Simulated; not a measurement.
An input:

```yaml
crystal:
  lattice:
    - [0.0, 2.7354874691, 2.7354874691]
    - [2.7354874691, 0.0, 2.7354874691]
    - [2.7354874691, 2.7354874691, 0.0]
  atoms:
    - { symbol: Si, position: [0.5, 0.5, 0.5] }
    - { symbol: Si, position: [0.75, 0.75, 0.75] }
hamiltonian:
  xc: pbe
  pseudopotentials:
    kind: paw
    paw:
      Si: "pseudopotentials/Si.paw"
basis:
  ecutwfc: 420
  fft_grid_basis: typed
kpoints:
  mp_grid: { grid: [5, 5, 5], shift: [0, 0, 0] }
magnetization:
  spin_polarized: false
scf:
  occupations: { method: fermi_dirac, width: 0.1 }
```

Output

```
Engine: dft, x86_64-unknown-linux-gnu
Pseudopotentials: kind: paw
Pseudopotential: Si, paw, valence charge 4, recommended cutoff 420 eV (normal) 
Functional definition: PBE
  parameter kappa = 0.804
  parameter beta = 0.06672455060314922
  exchange = pbe_x(kappa = kappa, mu = beta*pi^2/3)
  correlation = pbe_c(beta = beta)
Crystal: 2 atoms, lattice volume = 40.939 Å³
Basis set: ecut = 420 eV, 821 PW (Γ)
Bands: 8, of which v1, the nominal top of the filled ones, is band 4 counted from 1 (3 counted from 0)
Symmetry: 48 space group operations
Space group: Fd-3m (ITA 227), of the structure as read, at distance tolerance 3.4e-5 Å
k-points: 10 of 125
Non-local potential: Si, projectors of the file, l = 0: 2, l = 1: 2, l = 2: 2
PAW form: soft (Blöchl's): semilocal exchange-correlation on the pseudo side does not see the compensation charge
PAW one-centre angular grid: Si, 110 points (default); XC on 64 Gauss nodes
Initial density: superposition of atomic densities (neutral atoms: chi_scale 0, normalization atom), corrected by the library's trained network
Initial wavefunctions: pseudopotential atomic-orbital guess
Functional: x = pbe(κ = 0.804, μ = 0.2195149727645171), c = pbe(β = 0.06672455060314922)
SCF iter   1: F=—  HF=-1271.557300 eV  |F-HF|=—  |Δ(HF+E_count)|=         —  Δρ=7.49e-4  dr2=1.43e-4  ethr=1.77e-3  ⟨swp⟩=5.6  Hψ=683  notcnv=0
SCF iter   2: F=—  HF=-1271.557578 eV  |F-HF|=—  |Δ(HF+E_count)|=   2.78e-4  Δρ=3.48e-4  dr2=3.03e-5  ethr=1.79e-6  ⟨swp⟩=2.3  Hψ=200  notcnv=0
SCF iter   3: F=—  HF=-1271.557615 eV  |F-HF|=—  |Δ(HF+E_count)|=   3.76e-5  Δρ=7.72e-5  dr2=2.06e-6  ethr=3.79e-7  ⟨swp⟩=2.0  Hψ=120  notcnv=0
SCF iter   4: F=—  HF=-1271.557615 eV  |F-HF|=—  |Δ(HF+E_count)|=   1.47e-7  Δρ=4.04e-5  dr2=4.48e-7  ethr=2.57e-8  ⟨swp⟩=1.0  Hψ=80  notcnv=0
iter 5 did not close the SCF: its close was put off for the readings that it lacked (scf_convergence_deferred on its scf_iter line)
SCF iter   5: F=-1271.557616 eV  HF=-1271.557616 eV  |F-HF|=1.71e-9  |Δ(HF+E_count)|=   2.93e-7  Δρ=4.56e-6  dr2=6.58e-9  ethr=5.60e-9  ⟨swp⟩=2.7  Hψ=127  notcnv=0
SCF iter   6: F=-1271.557616 eV  HF=-1271.557616 eV  |F-HF|=1.08e-10  |Δ(HF+E_count)|=  8.73e-10  Δρ=1.10e-6  dr2=3.65e-10  ethr=8.23e-11  ⟨swp⟩=1.0  Hψ=203  notcnv=0
SCF 1 converged in 6 iterations: F = -1271.557616 eV  dr2 = 3.65e-10
SCF converged after 6 iterations
Free energy (F): -1271.557616 eV
Harris-Foulkes:  -1271.557616 eV  (|F-HF|=1.08e-10)
Internal energy: -1271.555005 eV  (E = F + TS)
E sigma→0 (E₀):  -1271.556310 eV
Entropy (-TS):   -0.002610 eV (-1.305 meV/atom)
Fermi energy:    6.284421 eV
--- Per-component energies (eV) ---
  E_band       = 8.165322
  E_kinetic    = 80.354163
  E_local      = -56.349327  (includes V_loc(G=0)·N_el)
  E_nonlocal   = 51.685971
  E_hartree    = 15.305709
  E_xc         = -110.123678
  E_vxc        = -93.164825  (∫ρ·V_xc dr)
  E_paw        = -1025.578396  (= ΣΔE_a)
  E_vpaw       = -4.971989  (= ΣTr[D̂ρ^β])
  E_aug_tail   = 0.000013  (compensation charges beyond the density's cutoff)
  E_ewald      = -226.849461
  E_smearing   = -0.002610  (= −TS)
  E_closure    = 0.000000  (closes the sum)
  Σ components = -1271.557616   (vs F -1271.557616, Δ=0.00e0)
```

Timing: the run behind this (2 atoms in its input) took 0.18 s (wall time) on 4 threads (processor not recorded). The program was a development build.
